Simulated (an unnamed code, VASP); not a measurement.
**C: VASP beside the unnamed code**

```
C
1.0
    -1.44226    1.44226    1.44226
     1.44226   -1.44226    1.44226
     1.44226    1.44226   -1.44226
C
1
Direct
  0.00000 0.00000 0.00000
```

Alike in both runs: task relaxation of cell and atoms; functional PBE; k mesh 8 × 8 × 8; occupations gaussian, width 0.1 eV; no spin polarisation.

```csv
,VASP,unnamed code
version,VASP 6.6.1,unnamed code
potentials or method,"VASP PAW PBE potentials, release 64 (C)","scalar-relativistic, plane waves, PAW"
plane-wave cutoff (eV),600,420
valence electrons in the cell,4,4
```

The unnamed code gave:

| Property | Result |
| --- | --- |
| gap on the k mesh at the Fermi level, each at its own relaxed structure (eV) | none |
| relaxed volume (Å³/atom) | 6.48 |
| relaxed cell length with the largest relative difference (Å) | 2.035 |
| energy change over the relaxation (meV/atom) | -818 |

Problem. Estimate VASP's values.

Solution. gap on the k mesh at the Fermi level, each at its own relaxed structure (eV): none; relaxed volume (Å³/atom): 6.52; relaxed cell length with the largest relative difference (Å): 2.038; energy change over the relaxation (meV/atom): -820.

A gap of «none» marks a metal or a gap that the smearing closes.

Caveats: the k mesh is coarse (spacing up to 0.39 Å⁻¹), so the values aren't converged; the volume moved by over 15 %.
